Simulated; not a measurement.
## PbSeO₄ — ¹⁷O NMR of the central transition

Cell: a structure deposited in the COD, its atoms then relaxed with PBE in this cell.

```cif
data_PbSeO4
_symmetry_space_group_name_H-M 'Pnma'
_symmetry_Int_Tables_number 62
_cell_length_a 8.5920
_cell_length_b 5.6300
_cell_length_c 7.1290
_cell_angle_alpha 90.000
_cell_angle_beta 90.000
_cell_angle_gamma 90.000
loop_
_atom_site_label
_atom_site_type_symbol
_atom_site_symmetry_multiplicity
_atom_site_Wyckoff_symbol
_atom_site_fract_x
_atom_site_fract_y
_atom_site_fract_z
Pb Pb 4 c 0.1890 0.2500 0.1782
Se Se 4 c 0.0623 0.2500 0.6824
O9 O 4 c 0.8898 0.2500 0.5807
O13 O 4 c 0.2113 0.2500 0.5332
O17 O 8 d 0.0776 0.0077 0.8167
```

One atom of each set is listed.

The numbers come from a DFT calculation (PBEsol, plane waves and PAW, scalar-relativistic, 420 eV cutoff, Γ-centred 3×4×4 k-points, Fermi–Dirac smearing 0.02 eV).

¹⁷O has I = 5/2 and Q = -25.58 mb (Pyykkö 2018); at 21.1 T its Larmor frequency is ν₀ = 121.8 MHz. Only the quadrupole interaction is simulated: positions count from each site's isotropic chemical shift, and J coupling is left out, as are shift anisotropy and dipolar coupling, which fast spinning averages.

Q: What does the ¹⁷O spectrum (fast magic-angle spinning) show for each site?

A: 

| site | first shell | C_Q (MHz) | η | P_Q (MHz) | δ_QIS (ppm) | breadth (kHz) |
| --- | --- | --- | --- | --- | --- | --- |
| O9 | 1 Se at 1.65 Å; also 1 Pb at 2.53 Å | -10.6 | 0.05 | 10.6 | -45.7 | 12.1 |
| O13 | 1 Se at 1.66 Å; also 3 Pb at 2.54–3.12 Å | -10.1 | 0.16 | 10.1 | -41.5 | 11.3 |
| O17 | 1 Se at 1.67 Å; also 3 Pb at 2.66–3.07 Å | -9.75 | 0.07 | 9.75 | -38.5 | 10.3 |

δ_QIS = −(ν_Q²/30ν₀²)[I(I+1) − 3/4](1 + η²/3) × 10⁶ ppm with ν_Q = 3|C_Q|/[2I(2I−1)]; it falls as 1/B₀² in ppm, and the breadth as 1/B₀ in kHz.

At O9, O13 and O17 V_zz points along its bond to Se (within 2°) in each case.

The database positions were far from equilibrium, so the relaxed structure may not be the compound's real one.

Run time: the run behind this (24 atoms in its input) took 81 s of wall time on one thread of Arm Neoverse V1, with a peak memory of 1 GiB. Command: `dft run input.yaml --threads 1 --pin off --max-ram 3072MiB --backend cpu --events-out ev --progress --plain --runs-dir out`. The host was shared, and the program was a development build.
